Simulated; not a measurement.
Theory: DFT PBE, scalar-relativistic, plane waves, PAW. Cutoff 420 eV, Γ-centred meshes of about 0.25 Å⁻¹ or finer for metals and 0.3 Å⁻¹ for insulators (2π included), Gaussian smearing. No spin polarisation.

Temperature and zero-point effects are left out.

Two relaxed structures of Hf₂Ge₃:

A.

```yaml
crystal:
  lattice:
    - [3.80459, 0.00000, 0.00000]
    - [-1.90229, 3.29487, 0.00000]
    - [0.00000, 0.00000, 16.06746]
  atoms:
    - { symbol: Hf, position: [0.33333, 0.66667, 0.35162] }
    - { symbol: Hf, position: [0.66667, 0.33333, 0.85162] }
    - { symbol: Hf, position: [0.66667, 0.33333, 0.64838] }
    - { symbol: Hf, position: [0.33333, 0.66667, 0.14838] }
    - { symbol: Ge, position: [0.33333, 0.66667, 0.54038] }
    - { symbol: Ge, position: [0.66667, 0.33333, 0.04038] }
    - { symbol: Ge, position: [0.66667, 0.33333, 0.45962] }
    - { symbol: Ge, position: [0.33333, 0.66667, 0.95962] }
    - { symbol: Ge, position: [0.00000, 0.00000, 0.25000] }
    - { symbol: Ge, position: [0.00000, 0.00000, 0.75000] }
```

B.

```yaml
crystal:
  lattice:
    - [3.71045, 0.00000, 0.00000]
    - [0.00000, 3.83633, 0.00000]
    - [0.00000, 0.00000, 6.64458]
  atoms:
    - { symbol: Hf, position: [0.00000, 0.50000, 0.50000] }
    - { symbol: Hf, position: [0.50000, 0.50000, 0.00000] }
    - { symbol: Ge, position: [0.50000, 0.00000, 0.31398] }
    - { symbol: Ge, position: [0.50000, 0.00000, 0.68602] }
    - { symbol: Ge, position: [0.00000, 0.00000, 0.00000] }
```

Problem. Which would you expect to be lower, and how large is the difference?

Solution. A is lower, by 27 meV/atom. A has space group P6_3/mmc (No. 194), 20.1 Å³/atom and no gap on its mesh; B has space group Pmmm (No. 47), 18.9 Å³/atom and no gap. Counting Ge atoms around Hf (those within 1.25 times the shortest such distance or 1.15 times the sum of covalent radii, 1.27 where that leaves under three), A has Hf 7 and B has Hf 8. A holds Ge–Ge nets (shortest 2.55 Å); B holds Ge–Ge pairs (shortest 2.47 Å). The lower one is the more open, so pressure narrows the difference. Both come from trial cells of a structure search, whose lowest cell (Pmmn, 18.3 Å³/atom) lies 169 meV/atom below the lower of the two.

For metals, differences of a few meV/atom aren't resolved. Spin–orbit coupling, which can matter for Hf, is left out. Cells relaxed within their symmetry can be saddle points. Some candidate types were left out of the draw beforehand, so a known form may be missing.

Run times: 3 of the runs behind this (PBE cell relaxation; inputs of 5 to 10 atoms) needed 85 s to 5.8 min of wall time each, on one thread of Intel Xeon 6975P-C (Granite Rapids). Launch command: `dft run input.yaml --threads 1 --pin off --max-ram 2560MiB --backend cpu --events-out ev --progress --plain --runs-dir out`. The hosts were shared, and the program was a development build.
